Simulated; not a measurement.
## TiPbO3, settings compared

Input:

```yaml
crystal:
  lattice:
    - [-3.84743691, -2.73322379, 2.73949067]
    - [-3.84743691, 2.73322379, -2.73949067]
    - [0.0, 2.73322379, 2.73949067]
  atoms:
    - { symbol: Pb, position: [0.0, 0.0, 0.0] }
    - { symbol: Pb, position: [0.5, 0.5, 0.0] }
    - { symbol: Ti, position: [0.005, 0.495, 0.51] }
    - { symbol: Ti, position: [0.505, 0.995, 0.51] }
    - { symbol: O, position: [0.245, 0.755, 0.49] }
    - { symbol: O, position: [0.745, 0.255, 0.49] }
    - { symbol: O, position: [0.242, 0.258, 0.49] }
    - { symbol: O, position: [0.742, 0.758, 0.49] }
    - { symbol: O, position: [0.495, 0.005, 0.984] }
    - { symbol: O, position: [0.995, 0.505, 0.984] }
  symmetry: { tolerance: 0.0003 }
kpoints:
  mp_grid: { grid: [4, 4, 5], shift: [0, 0, 0] }
magnetization:
  spin_polarized: false
scf:
  occupations: { method: fermi_dirac, width: 0.0179 }
hamiltonian:
  pseudopotentials: { kind: paw }
  xc: r2scan
basis:
  ecutwfc: 500
output:
  forces: true
  stress: true
  eigenvalues: true
```

Run with:

```bash
dft run input.yaml --threads 1 --pin off --max-ram 2560MiB --backend cpu --events-out ev --progress --plain --runs-dir out
```

Origin of the cell: a known structure type with other elements, at an estimated volume, so it need not be a known compound.

Output of this run (shortened):

```
SCF iter   1: F=—  HF=-32271.087261 eV  Δρ=1.98e-2  dr2=5.11e-1  dr2_τ=5.17e-1  defer=1
SCF iter   2: F=—  HF=-32271.226487 eV  Δρ=7.95e-3  dr2=3.13e-2  dr2_τ=2.14e-2  defer=86
SCF iter   3: F=—  HF=-32271.224873 eV  Δρ=3.48e-3  dr2=7.79e-3  dr2_τ=6.44e-4  defer=32
SCF iter   4: F=—  HF=-32271.224596 eV  Δρ=1.24e-3  dr2=8.80e-4  dr2_τ=1.92e-4  defer=32
SCF iter   5: F=—  HF=-32271.224511 eV  Δρ=2.06e-4  dr2=3.23e-5  dr2_τ=4.78e-6  defer=32
SCF iter   6: F=—  HF=-32271.224520 eV  Δρ=9.94e-5  dr2=9.96e-6  dr2_τ=1.35e-6  defer=32
SCF iter   7: F=—  HF=-32271.224519 eV  Δρ=3.22e-5  dr2=9.59e-7  dr2_τ=1.32e-7  defer=32
SCF iter   8: F=—  HF=-32271.224519 eV  Δρ=1.23e-5  dr2=1.80e-7  dr2_τ=1.13e-8  defer=32
SCF iter   9: F=-32271.224519 eV  HF=-32271.224519 eV  Δρ=1.12e-6  dr2=1.59e-9  dr2_τ=3.44e-10
SCF 1 converged in 9 iterations: F = -32271.224519 eV  dr2 = 1.59e-9
SCF converged after 9 iterations
Free energy (F): -32271.224519 eV
Harris-Foulkes:  -32271.224519 eV  (|F-HF|=8.44e-10)
Internal energy: -32271.224519 eV  (E = F + TS)
E sigma→0 (E₀):  -32271.224519 eV
Fermi energy:    12.794890 eV
--- Per-component energies (eV) ---
  E_band       = -297.937983
  E_kinetic    = 2192.729493
  E_local      = -4929.425795  (includes V_loc(G=0)·N_el)
  E_nonlocal   = 990.257134
  E_hartree    = 1909.514711
  E_xc         = -1055.952165
  E_vxc        = -1205.991046  (∫ρ·V_xc dr)
  E_paw        = -23926.655896  (= ΣΔE_a)
  E_vpaw       = -1244.132668  (= ΣTr[D̂ρ^β])
  E_aug_tail   = 0.006545  (compensation charges beyond the density's cutoff)
  E_vtau       = 79.588507  (kinetic-family band-sum trace: ∫τ·v_τ [+ j·A + Jᵃ·Aᵃ] dr)
  E_ewald      = -7452.930991
  E_core_change = 1.232445  (= ΣΔE_core)
  E_smearing   = -0.000000  (= −TS)
  Σ components = -32271.224519   (vs F -32271.224519, Δ=0.00e0)
--- Forces (eV/Å), atoms counted from 1 ---
  atom   1  Pb     0.000000    -0.000223     0.224714
  atom   2  Pb     0.000000    -0.000223     0.224714
[… 3 lines left out …]
  atom   6  O      0.000000     0.000821    -0.306009
  atom   7  O     -0.000000    -0.598323     0.317382
  atom   8  O     -0.000000    -0.598323     0.317382
  atom   9  O      0.000000     0.602531     0.313709
  atom  10  O      0.000000     0.602531     0.313709
  max |Σ_I F_I| component: 6.55e-5 eV/Å
--- Stress (GPa, compression-positive) ---
       13.633526       0.000000      -0.000000
        0.000000      14.321831      -0.015364
       -0.000000      -0.015364      13.699146
  P = ⅓ Tr σ = 13.8848 GPa (138.848 kbar)
```

The same input was run again with these changes:

1. `hamiltonian.pseudopotentials` { kind: paw } → { kind: paw, source: jth }; `basis.ecutrho_ratio` default → 4
2. `hamiltonian.pseudopotentials` { kind: paw } → { kind: nc, accuracy: standard }
3. `basis.xc_grid` default → 3; `scf.occupations.width` 0.0179 → default; `scf.occupations.method` fermi_dirac → tetrahedron_uncorrected
4. `kpoints.mp_grid.grid` [4, 4, 5] → [0, 4, 5]; `scf.max_iter` default → 75

```json
{"run": "base", "end": "converged", "SCF iterations": "9", "P (GPa)": "13.88", "max force component (eV/Å)": "0.603", "moment (μB)": "–", "ΔE(σ→0) (meV/atom)": "0"}
{"run": "1", "end": "converged", "SCF iterations": "11", "P (GPa)": "14.58", "max force component (eV/Å)": "0.617", "moment (μB)": "–", "ΔE(σ→0) (meV/atom)": "–"}
{"run": "2", "end": "converged", "SCF iterations": "9", "P (GPa)": "8.90", "max force component (eV/Å)": "0.819", "moment (μB)": "–", "ΔE(σ→0) (meV/atom)": "–"}
{"run": "3", "end": "converged", "SCF iterations": "9", "P (GPa)": "13.88", "max force component (eV/Å)": "0.602", "moment (μB)": "–", "ΔE(σ→0) (meV/atom)": "0.00"}
{"run": "4", "end": "input refused", "SCF iterations": "0", "P (GPa)": "–", "max force component (eV/Å)": "–", "moment (μB)": "–", "ΔE(σ→0) (meV/atom)": "–"}
```

Energies are compared only where functional, datasets, charge and starting cell are the same.

Caveats of the base run: no spin-orbit coupling, though heavy elements are present.

Run 1: the cutoff lies below the datasets' advice.
Run 2: the cutoff lies below the datasets' advice; the norm-conserving files were made for PBE, not for this functional.

The base run took 67 s of wall time on 1 CPU thread(s) of a shared host, from the program's own first density.
